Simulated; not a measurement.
**Mg2Co: convergence with k mesh**

Input of the first run (k mesh 3 × 3 × 2); the others differ in this setting and in those tied to it:

The input input.yaml:

```yaml
crystal:
  lattice:
    - [3.15568496, 0.0, 0.0]
    - [0.0, 3.15568496, 0.0]
    - [0.0, 0.0, 4.67917876]
  atoms:
    - { symbol: Mg, position: [0.504895, -0.015974, 0.782164] }
    - { symbol: Mg, position: [0.00699, 0.504919, 0.221915] }
    - { symbol: Co, position: [-0.003913, -0.021481, 0.502198], spin: 2.0 }
hamiltonian:
  xc: pbe
  pseudopotentials: { kind: paw }
magnetization:
  spin_polarized: true
kpoints:
  mp_grid: { grid: [3, 3, 2] }
scf:
  occupations: { method: gaussian, width: 0.1 }
output:
  forces: true
  stress: true
  eigenvalues: true
```

Potentials or basis: built-in PAW.

Launch:

```console
$ dft run input.yaml --threads 2 --pin off --max-ram 5632MiB --backend cpu --events-out ev --progress --plain --runs-dir out
```

The cell isn't the ideal one: atoms moved at random, drawn with an rms of 0.05 Å.

The cell was built by a generator and needn't be a form met in nature.

Hardware: 2 threads of Arm Neoverse V2, on a shared host.

Problem. The values tried are 3 × 3 × 2, 4 × 4 × 3, 5 × 5 × 3, 6 × 6 × 4, 8 × 8 × 5, 10 × 10 × 7, 12 × 12 × 8, 14 × 14 × 9, loosest first. From which on does the largest force stay within 0.005 eV/Å of the tightest run that finished?

Solution. From 12 × 12 × 8 on.

```
     k mesh  energy less the tightest run, at zero smearing (meV/atom)  pressure (GPa)  largest force (eV/Å)  absolute moment (μB)  SCF cycles  CPU time (s)  peak memory (GiB)
  3 × 3 × 2                                                     -54.98           31.75                 4.509                  0.17          14           4.1               0.29
  4 × 4 × 3                                                       0.03           32.54                 4.760                  0.34          16           9.8               0.32
  5 × 5 × 3                                                      -1.67           32.67                 4.683                  0.00          16            15               0.35
  6 × 6 × 4                                                       0.86           32.57                 4.768                  0.00          16            26               0.42
  8 × 8 × 5                                                       1.95           32.61                 4.731                  0.00          15            55               0.56
10 × 10 × 7                                                      -0.60           32.59                 4.730                  0.00          16           130               0.86
12 × 12 × 8                                                      -0.29           32.58                 4.724                  0.00          18           220                1.2
14 × 14 × 9                                                       0.00           32.59                 4.719                  0.00          17           320                1.7
```

Against the tightest run, the energy stays within 1 meV/atom from 10 × 10 × 7 on; the pressure stays within 0.1 GPa from 4 × 4 × 3 on; the absolute moment stays within 0.02 μB from 5 × 5 × 3 on. Meshes of other sizes hit other points, so gaps and Fermi surfaces needn't settle smoothly. The tightest run that finished is the yardstick and may itself not be fully converged.

Caveat, for the tightest run too: the starting moments collapsed, and a magnetic state may lie lower; the starting moments weren't kept.
